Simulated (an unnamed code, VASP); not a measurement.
One calculation of Si2HC2, two programs

```
CELL_PARAMETERS angstrom
3.08000 0.00000 0.00000
-1.54000 2.66736 0.00000
0.00000 0.00000 25.79000
ATOMIC_POSITIONS crystal
C 0.00000 0.00000 0.33346
C 0.33333 0.66667 0.43124
C 0.66667 0.33333 0.52975
C 0.33333 0.66667 0.62784
Si 0.33333 0.66667 0.35789
Si 0.66667 0.33333 0.45608
Si 0.33333 0.66667 0.55435
Si 0.00000 0.00000 0.65203
H 0.00000 0.00000 0.71021
H 0.00000 0.00000 0.29081
```

Alike in both runs: functional PBE; k mesh 9 × 9 × 1; occupations gaussian, width 0.02 eV; no spin polarisation.

The unnamed code relaxed the structure, and its values are those at the end. VASP's run is a single point on that final structure, the one shown.

|  | VASP | unnamed code |
| --- | --- | --- |
| version | VASP 6.6.1 | unnamed code |
| potentials or method | VASP PAW PBE potentials, release 64 (C, Si, H) | scalar-relativistic, plane waves, PAW |
| plane-wave cutoff (eV) | 520 | 420 |
| valence electrons in the cell | 34 | 34 |

```csv
,VASP,unnamed code,unnamed code less VASP
gap on the k mesh at the Fermi level (eV),2.56,2.56,+0.001
least direct gap on the mesh (eV),3.37,3.36,-0.008
rms of the force components (eV/Å),0.162,0.158,-0.0036
```

Time and hardware:

- unnamed code: 3.8 s of wall time on 8 threads of an Intel Xeon Platinum 8375C (Ice Lake), started by `dft run input.yaml --threads 8 --pin off --max-ram 14336MiB --backend cpu --events-out ev --progress --plain --runs-dir out`.

Each run was timed once on a shared host, so it is rough. The unnamed code's time covers its whole relaxation, of 5 steps. The unnamed code was a development build.
